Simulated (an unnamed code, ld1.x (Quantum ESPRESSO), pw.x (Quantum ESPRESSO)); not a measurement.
From atom to crystal: TM potential for silicon (Si)

- Element: silicon
- Generator: ld1.x (Quantum ESPRESSO) 7.5
- Type: norm-conserving Troullier–Martins (Kleinman–Bylander form)
- Functional: LDA (PW92)
- Relativity: scalar-relativistic
- Frozen core: [Ne]
- Valence charge: 4
- Reference configuration: 3s2 3p2
- Partial waves: 3s (bound): rc 1.85 bohr; 3p (bound): rc 2.30 bohr; 3d channel at 0.05 Ry: rc 2.35 bohr
- Local potential: all-electron potential smoothed inside 1.55 bohr (lloc = -1)
- Core correction: Bessel-smoothed model core inside 1.90 bohr

Crystal test: sc Si in pw.x 7.5, no spin, 13³ k-points, Fermi–Dirac smearing 0.01 Ry, cutoffs 50/200 Ry. The reference is all-electron LAPW (unnamed code) with the same functional, mesh and smearing; V0 and B0 come from Birch–Murnaghan fits to the pressures at five volumes. Errors are pseudo minus all-electron; Δ is the rms difference of the E(V) curves that follow from these fits, minima aligned, over ±6 % about the mean V0. Mesh and smearing are coarse, so the numbers serve the comparison and aren't converged zero-temperature values; the lattice is a test structure that the element need not adopt.

```json
{"V (Å³/atom)": "14.919", "P all-electron (GPa)": "6.32", "P pseudo (GPa)": "5.22"}
{"V (Å³/atom)": "15.311", "P all-electron (GPa)": "3.01", "P pseudo (GPa)": "2.02"}
{"V (Å³/atom)": "15.704", "P all-electron (GPa)": "0.11", "P pseudo (GPa)": "-0.78"}
{"V (Å³/atom)": "16.097", "P all-electron (GPa)": "-2.43", "P pseudo (GPa)": "-3.24"}
{"V (Å³/atom)": "16.489", "P all-electron (GPa)": "-4.66", "P pseudo (GPa)": "-5.40"}
```

All-electron: a0 = 2.505 Å (V0 = 15.72 Å³/atom), B0 = 108.0 GPa.

Pseudopotential: mean pressure error (GPa): -0.91; a0 (Å): 2.498; a0 error (%): -0.28; B0 error (%): +0.3; Δ (meV/atom): 3.1.

Question: At the middle volume, how do free energy and pressure move when the wave cutoff is lowered (ecutrho kept at four times it)?

Answer:

```tsv
cutoff (Ry)	shift of F (meV/atom)	shift of P (GPa)
22	+50.1	-0.44
30	+20.7	-0.76
40	+1.3	-0.15
```

The 8 pw.x runs together took about 28 s on one core of a shared server CPU.
